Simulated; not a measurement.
**SiO2: the band gap up the ladder of functionals**

One table from this session's results is given with a row withheld; the runs are named, their logs left out.

The runs shown are made with an electronic-structure code. PAW datasets, plane waves. Values at 0 K without nuclear motion; spin polarisation is off, and the phase may be a hypothetical one.

### The cell

The cell was relaxed beforehand with r2SCAN.

Space group P3_121 (No. 152), trigonal; conventional cell a = 4.919 Å, c = 5.415 Å, 12.61 Å³ an atom. Near Si stand 4 O at 1.61–1.62 Å; near O stand 2 Si at 1.61–1.62 Å.

As a file:

```cif
data_structure
_symmetry_space_group_name_H-M 'P 1'
_symmetry_Int_Tables_number 1
_cell_length_a 4.9194
_cell_length_b 4.9194
_cell_length_c 5.4149
_cell_angle_alpha 90.000
_cell_angle_beta 90.000
_cell_angle_gamma 120.000
_cell_volume 113.49
loop_
_atom_site_label
_atom_site_type_symbol
_atom_site_fract_x
_atom_site_fract_y
_atom_site_fract_z
_atom_site_occupancy
Si1 Si 0.53115 0.53115 0.00000 1
Si2 Si 0.00000 0.46885 0.66667 1
Si3 Si 0.46885 0.00000 0.33333 1
O1 O 0.26921 0.41311 0.78440 1
O2 O 0.58689 0.85610 0.11773 1
O3 O 0.14390 0.73079 0.45106 1
O4 O 0.41311 0.26921 0.21560 1
O5 O 0.73079 0.14390 0.54894 1
O6 O 0.85610 0.58689 0.88227 1
```

The first run:

input.yaml reads:

```yaml
crystal:
  lattice:
    - [4.9194264688, 0.0, 0.0]
    - [-2.4597132344, 4.2603482941, 0.0]
    - [0.0, 0.0, 5.4148627911]
  atoms:
    - { symbol: Si, position: [0.5311453759, 0.5311453759, 0.0] }
    - { symbol: Si, position: [0.0, 0.4688546241, 0.6666666667] }
    - { symbol: Si, position: [0.4688546241, 0.0, 0.3333333333] }
    - { symbol: O, position: [0.2692107699, 0.4131105708, 0.7843974602] }
    - { symbol: O, position: [0.5868894292, 0.8561001991, 0.1177307935] }
    - { symbol: O, position: [0.1438998009, 0.7307892301, 0.4510641269] }
    - { symbol: O, position: [0.4131105708, 0.2692107699, 0.2156025398] }
    - { symbol: O, position: [0.7307892301, 0.1438998009, 0.5489358731] }
    - { symbol: O, position: [0.8561001991, 0.5868894292, 0.8822692065] }
kpoints:
  mp_grid: { grid: [6, 6, 6] }
  band_path:
    path:
      - [[0.0, 0.0, 0.0], [0.5, 3.369897113138e-17, -8.274904258697e-19], [0.3333333333333, 0.3333333333333, -1.654980851739e-18], [0.0, 0.0, 0.0], [-6.681162666071e-53, -3.650692985745e-36, 0.5], [0.5, 3.318597650609e-17, 0.5], [0.3333333333333, 0.3333333333333, 0.5], [-6.681162666071e-53, -3.650692985745e-36, 0.5]]
      - [[0.5, 3.318597650609e-17, 0.5], [0.5, 3.369897113138e-17, -8.274904258697e-19]]
      - [[0.3333333333333, 0.3333333333333, 0.5], [0.3333333333333, 0.3333333333333, -1.654980851739e-18]]
    npoints: 10
hamiltonian:
  xc: pbe
scf:
  occupations: { method: fermi_dirac, width: 0.02 }
  n_extra_bands: 6
output:
  forces: true
  stress: true
  eigenvalues: true
  write_density: true
  write_potential: true
  elf: true
  volumetric_format: npy
```

On the command line:

```sh
dft run input.yaml --threads 2 --pin off --max-ram 20275MiB --backend cpu --events-out ev --progress --plain --runs-dir out
```

Among the steps run: PBE band path; r2SCAN at the same geometry; Single point with HSE06; Single point with PBE0.

One of the session's tables, all rows but one given; the rest of the session is left out.

| level | gap (eV) |
| --- | --- |
| PBE | 5.95 |
| r2SCAN | 6.60 |
| HSE06 | ? |
| PBE0 | 8.55 |

**Question.** Estimate the row for HSE06.

**Answer.** gap (eV): 7.79. In the column «gap (eV)» it lies between r2SCAN (6.60) and PBE0 (8.55).

Meshes: PBE 6×6×6, r2SCAN 6×6×6, HSE06 6×6×4, PBE0 6×6×4

PBE gives the least gap, 5.95 eV, and PBE0 the largest, 8.55 eV. Against HSE06, PBE is short by 1.84 eV, at 76 % of it, and r2SCAN 85 %. PBE0 lies 0.76 eV above HSE06, which differs from it by screening the long-range exchange.

To keep in mind: Warnings in the runs' records: stress scf threshold loose, stress exchange threshold loose.

Wall time of the runs with 9 atoms in the input: PBE band structure, 10 s on 2 threads; r2SCAN single point, 10 s on 2 threads; HSE06 single point, 42 s on one NVIDIA H100 GPU, with 2 threads; PBE0 single point, 46 s on one NVIDIA H100 GPU, with 2 threads. They ran on 2 threads of AMD EPYC 7R13 (Zen 3), plus one NVIDIA H100 GPU for 2 of the runs. Each time covers all that its run computed. The hosts were shared with other jobs. The program was a development build.
